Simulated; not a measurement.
## Hf$_{2}$ZrSe$_{6}$: computed properties

Computed with DFT PBE, scalar-relativistic, plane waves, PAW.

Settings: cutoff 420 eV, Γ-centred mesh 6×6×6 on the computed 9-atom cell, Gaussian smearing of 0.02 eV; no spin polarisation.

The structure is relaxed at this level of theory with its symmetry kept, and needn't be the ground state of this composition.

```cif
data_structure
_symmetry_space_group_name_H-M 'P-31m'
_symmetry_Int_Tables_number 162
_cell_length_a 6.5499
_cell_length_b 6.5499
_cell_length_c 6.9940
_cell_angle_alpha 90.000
_cell_angle_beta 90.000
_cell_angle_gamma 120.000
_cell_volume 259.85
loop_
_atom_site_label
_atom_site_type_symbol
_atom_site_symmetry_multiplicity
_atom_site_Wyckoff_symbol
_atom_site_fract_x
_atom_site_fract_y
_atom_site_fract_z
_atom_site_occupancy
Zr1 Zr 1 a 0.00000 0.00000 0.00000 1
Hf1 Hf 2 c 0.66667 0.33333 0.00000 1
Se1 Se 6 k 0.33556 0.33556 0.77439 1
```

| Item | Value |
| --- | --- |
| Space group | P-31m (No. 162) |
| Volume per atom | 194.8 bohr³ |
| Formation energy from the elements' standard states (uncorrected) | -1.348 eV/atom |
| Kohn–Sham band gap | 0.50 eV |
| Orbital (Löwdin) character of the top 1 eV of the valence band | Se 4p 89 % |
| Orbital (Löwdin) character of the lowest 1 eV of the conduction band | Zr 4d 39 %, Hf 5d 38 %, Se 4p 17 % |
| Bader charge by site (e) | Zr (1 in the cell) 1.93, Hf (2 in the cell) 1.97, Se (6 in the cell) -0.98 |

Spin-orbit coupling is left out, which matters for the bands of heavy elements. The cell holds layers, chains or molecules and no dispersion correction was added, so their binding is poorly described.

The cell was found from a structure generator's guess, not taken from experiment. Kohn–Sham gaps at this level usually fall short of measured ones. Löwdin shares on free-atom orbitals overweight diffuse shells in the empty bands.

Wall time of the runs with 9 atoms in the input, where recorded: PBE cell relaxation, 2 min; PBE single point, 6.7 min. They ran on one thread of Arm Neoverse V1. Launch command: `dft run input.yaml --threads 1 --pin off --max-ram 2560MiB --backend cpu --events-out ev --progress --plain --runs-dir out`. The times give a sense of scale, and aren't a controlled comparison. The hosts were shared, so the times are rough. The program was a development build.
